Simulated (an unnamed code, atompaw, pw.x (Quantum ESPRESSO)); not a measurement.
**I: does the PAW (atompaw) potential hold in the solid?**

atompaw 4.2.0.5 input, output lines left out:

```
I 53
GGA-PBE scalarrelativistic loggrid 1500 logderivrange -6 5 276
5 5 4 0 0 0
5 1 5
0 0 0
c
c
c
c
v
c
c
c
v
c
v
2
2.50 1.90 2.05 1.60
y
-0.05
n
y
-0.05
n
y
-0.6
n
custom polynom2 7 10 vanderbiltortho besselshape
3 0 ultrasoft
2.50
2.50
2.50
2.50
2.50
0.90
```

Atomic tests: cutoffs needed: 30 Ry and 70 Ry (the cutoffs (Ry, on a coarse ladder) from which the occupation-weighted sum of valence levels, in a spherical-Bessel basis at the reference potential, stays within 10 and 1 mRy of its value at 400 Ry); ghost test: no extra level below or beside the all-electron valence levels (s, p, d, f tested) (spherical-Bessel basis up to 400 Ry, 20 bohr box); lowest eigenvalue of the overlap operator: 0.84 (s channel).

Crystal test: sc I in pw.x 7.5, no spin, 10³ k-points, Fermi–Dirac smearing 0.01 Ry, cutoffs 85/850 Ry. The reference is all-electron LAPW (unnamed code) with the same functional, mesh and smearing; V0 and B0 come from Birch–Murnaghan fits to the pressures at five volumes. Errors are pseudo minus all-electron; Δ is the rms difference of the E(V) curves that follow from these fits, minima aligned, over ±6 % about the mean V0. Mesh and smearing are coarse, so the numbers serve the comparison and aren't converged zero-temperature values; the lattice is a test structure that the element need not adopt.

All-electron: a0 = 3.477 Å (V0 = 42.04 Å³/atom), B0 = 20.8 GPa.

How far does the potential miss the all-electron equation of state?

mean pressure error (GPa): +7.56. The pressure does not cross zero within the volumes sampled, so no fit is given. This is a poor potential for the solid. The logarithmic derivative shows an extra or strongly shifted pseudo pole above the reference energy (s near 0.30 Ry).

```
V (Å³/atom)  P all-electron (GPa)  P pseudo (GPa)
     39.919                  1.25           10.54
     40.969                  0.58            8.90
     42.020                  0.01            7.47
     43.071                 -0.47            6.24
     44.121                 -0.87            5.16
```

At the middle volume, how do free energy and pressure move when the wave cutoff is lowered (ecutrho held at 850 Ry)?

| cutoff (Ry) | shift of F (meV/atom) | shift of P (GPa) |
| --- | --- | --- |
| 38 | +45.4 | -0.16 |
| 51 | +14.9 | -0.15 |
| 68 | +4.0 | -0.07 |

The run at the middle volume (56 k-points, 9 iterations) took about 80 s on one core of a shared host (Intel(R) Xeon(R) Platinum 8488C, 192 threads, 744 GiB, load 96).
